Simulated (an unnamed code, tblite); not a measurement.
## A script for MoS$_{2}$ (GFN2-xTB)

These are simulated results from tblite 0.8.0, not measurements. The cell was built from a prototype and was relaxed with r2SCAN+rVV10 in plane waves (unnamed code). It may be hypothetical. It is a pair of stacked sheets, repeated along a and b, with vacuum along c. All runs are without spin polarisation.

In-plane lattice: a = 3.173 Å, b = 3.173 Å, γ = 120.0°; thickness between the outer nuclei 9.33 Å. Mo has 6 S at 2.40 Å; S has 3 Mo at 2.40 Å.

tblite solves periodic systems at the zone centre alone, so the script builds a cluster of 3×3×1 conventional cells (54 atoms), which folds in a coarse mesh of k points.

The script, run.py:

```python
import json
from ase import Atoms
from ase.build import make_supercell
from ase.units import Bohr, GPa, Hartree
from tblite.interface import Calculator

atoms = Atoms(['Mo', 'S', 'S', 'Mo', 'S', 'S'],
              cell=[[3.17335236, 0.0, 0.0], [-1.58667618, 2.74820376, 0.0], [0.0, 0.0, 43.38003584]],
              scaled_positions=[[0.333333333, 0.666666667, 0.251078628], [0.666666667, 0.333333333, 0.28692433], [0.666666667, 0.333333333, 0.215217349], [0.666666667, 0.333333333, 0.394388267], [0.0, 0.0, 0.430237444], [0.0, 0.0, 0.358528592]],
              pbc=True)
cluster = make_supercell(atoms, [[3, 0, 0], [0, 3, 0], [0, 0, 1]])
calc = Calculator('GFN2-xTB', cluster.numbers, cluster.positions / Bohr, lattice=cluster.cell[:] / Bohr, periodic=cluster.pbc)
calc.set('temperature', 0.02 / Hartree)
calc.set('max-iter', 150)
res = calc.singlepoint()
levels = res.get('orbital-energies') * Hartree
nv = round(res.get('orbital-occupations').sum() / 2)
cells = len(cluster) // len(atoms)
out = {'energy_per_cell': res.get('energy') * Hartree / cells, 'homo': levels[nv - 1], 'lumo': levels[nv],
       'stress': (-res.get('virial') * Hartree / cluster.get_volume() / GPa).tolist(), 'charges': res.get('charges')[:len(atoms)].tolist(), 'electrons': 2 * nv / cells}
json.dump(out, open('results.json', 'w'))
for key, value in out.items():
    print(key, value)
```

Command: `python run.py`.

The log:

```
------------------------------------------------------------
  cycle        total energy    energy error   density error
------------------------------------------------------------
      1     -148.6843471310  -1.4917184E+02   4.4201138E-01
      2     -144.5165309153   4.1678162E+00   7.4503184E-01
      3     -157.5156537030  -1.2999123E+01   2.4893583E-01
      4     -156.6768611373   8.3879257E-01   2.3213916E-01
      5     -155.9248935028   7.5196763E-01   1.7732673E-01
      6     -157.5951127310  -1.6702192E+00   9.1401750E-02
      7     -157.8402901211  -2.4517739E-01   3.6550588E-02
      8     -157.8508630107  -1.0572890E-02   2.6499172E-02
      9     -157.8608623794  -9.9993687E-03   6.1369355E-03
     10     -157.8607203927   1.4198673E-04   5.2661939E-03
     11     -157.8617599626  -1.0395699E-03   4.4087488E-03
     12     -157.8619832013  -2.2323867E-04   3.0909946E-03
     13     -157.8621269768  -1.4377550E-04   1.0086889E-03
     14     -157.8621488517  -2.1874931E-05   1.9224511E-04
     15     -157.8621493666  -5.1487021E-07   1.1496643E-04
     16     -157.8621494397  -7.3133663E-08   1.6333196E-05
------------------------------------------------------------

energy_per_cell -477.2942096711074
homo -11.979523432405802
lumo -10.197677050421838
stress [[-0.9939442169032103, -3.457251006143276e-05, -4.196930031295316e-08], [-3.4572510061371225e-05, -0.9939839245553664, -1.2210505236071621e-06], [-4.1969300270509706e-08, -1.221050523604093e-06, 1.139879169280831]]
charges [0.13576703783605515, -0.09010782693131125, -0.04572680890155903, 0.1356044526083754, -0.045601345623686174, -0.08991871566747342]
electrons 36.0
```

The cycle table is in hartree for the whole cluster, and the lines after it are in eV (the energy for one cell). The printed stress is in GPa and positive in compression, and the pressure is its mean diagonal, here averaged over the vacuum too.

GFN2-xTB gives a gap of 1.78 eV. On the same cell, plane-wave PBE (unnamed code, 12×12×1 k points and the special points) gives a gap of 1.19 eV and r2SCAN a gap of 1.26 eV; on shared hosts these took about 36 and 87 core-seconds on the 6-atom cell. Semilocal gaps usually lie below measured ones. xTB was fitted to molecules, so gaps, charges and pressures of solids can be far off, and the gap also depends on the size of the cluster.

xTB was fitted mostly to molecules, and a small cluster samples few k points, so gaps, pressures and kinks along a curve can be far from a solid's.

Spin-orbit coupling is left out.
